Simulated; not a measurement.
## O started on a Ti site next to Ti started in the widest void in anatase TiO2, 109 atoms, charge 0

All numbers come from an electronic-structure code (PAW, plane waves, no spin–orbit coupling) at the single k point (¼, ¼, ¼) without its symmetry partners. The atoms were relaxed with PBEsol in a fixed cell; other functionals are single points on those atoms unless said otherwise. The valence top and gap of the host come from its small cell on a dense mesh, with the band extrema sought between the mesh points, lined up by the mean potential, PBEsol gap 2.10 eV, HSE06 gap 3.65 eV, r²SCAN gap 2.54 eV.

Relaxed structure:

```cif
data_structure
_symmetry_space_group_name_H-M 'P 1'
_symmetry_Int_Tables_number 1
_cell_length_a 11.3113
_cell_length_b 11.3113
_cell_length_c 9.5484
_cell_angle_alpha 90.000
_cell_angle_beta 90.000
_cell_angle_gamma 90.000
_cell_volume 1221.67
loop_
_atom_site_label
_atom_site_type_symbol
_atom_site_fract_x
_atom_site_fract_y
_atom_site_fract_z
_atom_site_occupancy
Ti1 Ti 0.00088 0.00213 0.00284 1
Ti2 Ti 0.99894 0.33592 0.00280 1
Ti3 Ti 0.00064 0.66930 0.99962 1
Ti4 Ti 0.33480 0.00421 0.00085 1
Ti5 Ti 0.33268 0.33356 0.99857 1
Ti6 Ti 0.33622 0.67560 0.99275 1
Ti7 Ti 0.66887 0.00444 0.99703 1
Ti8 Ti 0.66510 0.33379 0.99727 1
Ti9 Ti 0.66432 0.67827 0.98875 1
Ti10 Ti 0.00303 0.16908 0.25109 1
Ti11 Ti 0.01631 0.50356 0.25305 1
Ti12 Ti 0.00284 0.83542 0.25137 1
Ti13 Ti 0.33128 0.17357 0.25331 1
Ti14 Ti 0.34012 0.51086 0.22897 1
Ti15 Ti 0.33665 0.84036 0.25278 1
Ti16 Ti 0.67403 0.16863 0.25228 1
Ti17 Ti 0.68903 0.51830 0.22495 1
Ti18 Ti 0.66667 0.84151 0.25329 1
Ti19 Ti 0.16761 0.99492 0.75389 1
Ti20 Ti 0.16575 0.32660 0.75450 1
Ti21 Ti 0.16792 0.66510 0.75212 1
Ti22 Ti 0.50094 0.99246 0.75416 1
Ti23 Ti 0.49923 0.33991 0.75174 1
Ti24 Ti 0.50128 0.65570 0.73678 1
Ti25 Ti 0.83642 0.99493 0.74983 1
Ti26 Ti 0.83405 0.33071 0.75130 1
Ti27 Ti 0.83583 0.66187 0.74846 1
Ti28 Ti 0.16609 0.16237 0.50560 1
Ti29 Ti 0.16238 0.49516 0.51628 1
Ti30 Ti 0.16883 0.82977 0.50147 1
Ti31 Ti 0.49817 0.15176 0.51587 1
Ti32 Ti 0.50199 0.81984 0.50434 1
Ti33 Ti 0.83435 0.16161 0.50377 1
Ti34 Ti 0.83184 0.49386 0.49310 1
Ti35 Ti 0.83508 0.82814 0.49885 1
Ti36 Ti 0.53863 0.38172 0.37389 1
O1 O 0.00285 0.00245 0.20932 1
O2 O 0.00761 0.33635 0.21135 1
O3 O 0.01247 0.66929 0.20845 1
O4 O 0.34705 0.00665 0.21342 1
O5 O 0.32583 0.33664 0.20321 1
O6 O 0.33296 0.67295 0.20370 1
O7 O 0.65702 0.00577 0.21069 1
O8 O 0.66741 0.33783 0.21289 1
O9 O 0.67107 0.67593 0.20343 1
O10 O 0.00012 0.15749 0.45618 1
O11 O 0.99806 0.49430 0.45717 1
O12 O 0.00135 0.82688 0.45746 1
O13 O 0.33379 0.16060 0.46136 1
O14 O 0.32733 0.47557 0.53524 1
O15 O 0.33477 0.82778 0.45946 1
O16 O 0.66848 0.15934 0.45747 1
O17 O 0.66868 0.47362 0.42840 1
O18 O 0.66929 0.83302 0.45669 1
O19 O 0.99891 0.16902 0.04561 1
O20 O 0.00639 0.50249 0.04505 1
O21 O 0.99838 0.83567 0.04404 1
O22 O 0.33432 0.16833 0.04551 1
O23 O 0.32982 0.50490 0.03018 1
O24 O 0.33276 0.83996 0.04479 1
O25 O 0.67156 0.16981 0.04579 1
O26 O 0.67919 0.50483 0.02994 1
O27 O 0.67238 0.84058 0.04219 1
O28 O 0.00125 0.99559 0.79490 1
O29 O 0.99884 0.32879 0.79542 1
O30 O 0.00062 0.66118 0.79151 1
O31 O 0.33355 0.99501 0.79690 1
O32 O 0.33271 0.32718 0.79355 1
O33 O 0.33450 0.66493 0.78999 1
O34 O 0.66936 0.99550 0.79344 1
O35 O 0.66824 0.32207 0.79649 1
O36 O 0.66888 0.67111 0.78976 1
O37 O 0.16940 0.16873 0.29474 1
O38 O 0.18115 0.50398 0.31072 1
O39 O 0.16973 0.84248 0.29449 1
O40 O 0.50188 0.21234 0.30899 1
O41 O 0.50980 0.49477 0.23136 1
O42 O 0.50185 0.83122 0.29253 1
O43 O 0.83462 0.17133 0.29092 1
O44 O 0.84526 0.51136 0.28391 1
O45 O 0.83546 0.83842 0.29129 1
O46 O 0.16723 0.00405 0.96188 1
O47 O 0.16583 0.33082 0.95964 1
O48 O 0.16736 0.67591 0.95661 1
O49 O 0.50215 0.00407 0.95908 1
O50 O 0.50058 0.33194 0.96553 1
O51 O 0.50160 0.67608 0.96204 1
O52 O 0.83506 0.00490 0.95832 1
O53 O 0.83496 0.33609 0.95985 1
O54 O 0.83636 0.67080 0.95500 1
O55 O 0.16584 0.99579 0.54643 1
O56 O 0.15205 0.32482 0.54922 1
O57 O 0.16405 0.66459 0.54633 1
O58 O 0.50391 0.99300 0.54224 1
O59 O 0.51017 0.32475 0.55213 1
O60 O 0.50908 0.66488 0.54702 1
O61 O 0.83501 0.99576 0.54339 1
O62 O 0.83509 0.32918 0.54242 1
O63 O 0.82756 0.66071 0.53821 1
O64 O 0.40040 0.48370 0.42097 1
O65 O 0.16871 0.16101 0.71204 1
O66 O 0.16256 0.49570 0.71794 1
O67 O 0.16743 0.83073 0.71025 1
O68 O 0.49698 0.15865 0.71155 1
O69 O 0.50814 0.49537 0.74877 1
O70 O 0.49820 0.83161 0.71074 1
O71 O 0.83587 0.16281 0.70730 1
O72 O 0.83010 0.49588 0.70355 1
O73 O 0.83844 0.82895 0.70548 1
```

Chemical potentials μ are those of reference phases of the elements at zero temperature by the same functional (the usual solids, diamond for C, grey Sn, and the molecules H2, N2, O2, F2, Cl2, Br2 and S8).

```tsv
functional	E(defect) − E(host) − Σ nμ + q·E_VBM (eV)	monopole (eV)	alignment (eV)	formation energy at E_F = VBM (eV)	moment (μB)	wall time, shared host
PBEsol	3.75	0.00	0.00	3.75	0 (no spin)	29 s on NVIDIA GB200 (relaxation)
```

Question: Estimate the formation energy and moment that HSE06 gives on these atoms.

Answer: 4.61 eV at E_F = VBM, moment 0 (no spin). r²SCAN gives 4.36 eV.

HSE06 one-electron levels near the gap (the ten most localised at most), from the host's valence top:

```tsv
level (eV)	spin	filling	atoms sharing it	element of the atom with most weight
-0.27	both	2.00	43.3	spread
-0.25	both	2.00	42.1	spread
-0.22	both	2.00	40.0	spread
-0.18	both	2.00	38.3	spread
-0.15	both	2.00	42.5	spread
-0.05	both	2.00	27.8	O
-0.02	both	2.00	32.4	O
0.34	both	2.00	4.3	O
1.02	both	2.00	3.6	O
```

r²SCAN one-electron levels near the gap (the ten most localised at most), from the host's valence top:

```csv
level (eV),spin,filling,atoms sharing it,element of the atom with most weight
-0.29,both,2.00,51.6,spread
-0.26,both,2.00,44.7,spread
-0.25,both,2.00,41.3,spread
-0.22,both,2.00,48.0,spread
-0.18,both,2.00,39.5,spread
-0.14,both,2.00,42.9,spread
-0.06,both,2.00,34.0,spread
-0.02,both,2.00,28.2,O
0.36,both,2.00,4.1,O
0.96,both,2.00,3.8,O
```

All elements are taken at their own reference at once; growth conditions shift these energies, within the limits that competing phases set.

The runs had no spin; a d shell or close levels can favour a state with a moment.

One k point and a cell of this size can leave errors of several tenths of an eV in such numbers.
